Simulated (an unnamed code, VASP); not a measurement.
## Two plane-wave programs on CuO

File INCAR:

```
PREC = Accurate
ENCUT = 480
EDIFF = 1E-7
ISMEAR = -1
SIGMA = 0.05
LREAL = F
LASPH = T
NELM = 60
ALGO = Normal
ISIF = 3
LWAVE = F
LCHARG = F
GGA = PE
IBRION = 2
NSW = 60
EDIFFG = -0.02
```

File KPOINTS:

```
regular mesh
0
Gamma
  11 11 10
```

The input POSCAR:

```
CuO
1.0
    2.8363251100      0.0000000000      0.0000000000
   -1.4181625500      2.4563296000      0.0000000000
    0.0000000000      0.0000000000      2.7681127800
Cu O
1 1
Direct
    0.0000000000      0.0000000000      0.0000000000
    0.6666666667      0.3333333333      0.5000000000
```

The input input.yaml:

```yaml
crystal:
  lattice:
    - [2.83632511, 0.0, 0.0]
    - [-1.41816255, 2.4563296, 0.0]
    - [0.0, 0.0, 2.76811278]
  atoms:
    - { symbol: Cu, position: [0.0, 0.0, 0.0] }
    - { symbol: O, position: [0.6666666667, 0.3333333333, 0.5] }
hamiltonian:
  xc: pbe
  pseudopotentials: { kind: paw }
kpoints:
  mp_grid: { grid: [11, 11, 10] }
scf:
  occupations: { method: fermi_dirac, width: 0.05 }
output:
  forces: true
  stress: true
  eigenvalues: true
  write_density: true
  write_potential: true
  elf: true
  volumetric_format: npy
relax:
  f_tol: 0.01
  max_steps: 40
  cell: { stress_tol: 0.05 }
```

Measurements of this composition are mostly on another form, of space group No. 15.

Alike in both runs: task relaxation of cell and atoms; functional PBE; k mesh 11 × 11 × 10; occupations fermi-dirac, width 0.05 eV; no spin polarisation.

|  | VASP | unnamed code |
| --- | --- | --- |
| version | VASP 6.6.1 | unnamed code |
| potentials or method | VASP PAW PBE potentials, release 64 (Cu, O_s) | unnamed-code PAW |
| plane-wave cutoff (eV) | 480 | 420 |
| valence electrons in the cell | 17 | 25 |

```tsv
	VASP	unnamed code	unnamed code less VASP
gap on the k mesh at the Fermi level, each at its own relaxed structure (eV)	none	none	-
relaxed volume (Å³/atom)	9.69	9.69	0.000
relaxed cell length with the largest relative difference (Å)	2.691	2.688	-0.0024
energy change over the relaxation (meV/atom)	-9	-9	-0.1
```

A gap of «none» marks a metal or a gap that the smearing closes. The two sets of potentials don't hold the same shells in valence.

Caveats: an odd number of electrons without spin polarisation forces a metal; a magnetic or distorted state may lie lower; the run has no spin polarisation; semilocal functionals often make such compounds metallic where correlation or magnetic order opens a gap, which also shifts bond lengths; the plane-wave basis is chosen anew once the cell has moved, so the energies of steps on either side of that aren't comparable (unnamed code); the pressure holds a Pulay correction of +0.7 GPa for the finite cutoff (unnamed code). With open d or f shells a metallic result of PBE can be an artefact of self-interaction; +U or a hybrid may open a gap.

Time and hardware:

- unnamed code: 13 s of wall time on 2 threads of an Arm Neoverse V2, started by `dft run input.yaml --threads 2 --pin off --max-ram 5632MiB --backend cpu --events-out ev --progress --plain --runs-dir out`.

Each run was timed once on a shared host, so it is rough. The unnamed code's time covers its whole relaxation, of 7 steps. The unnamed code was a development build.
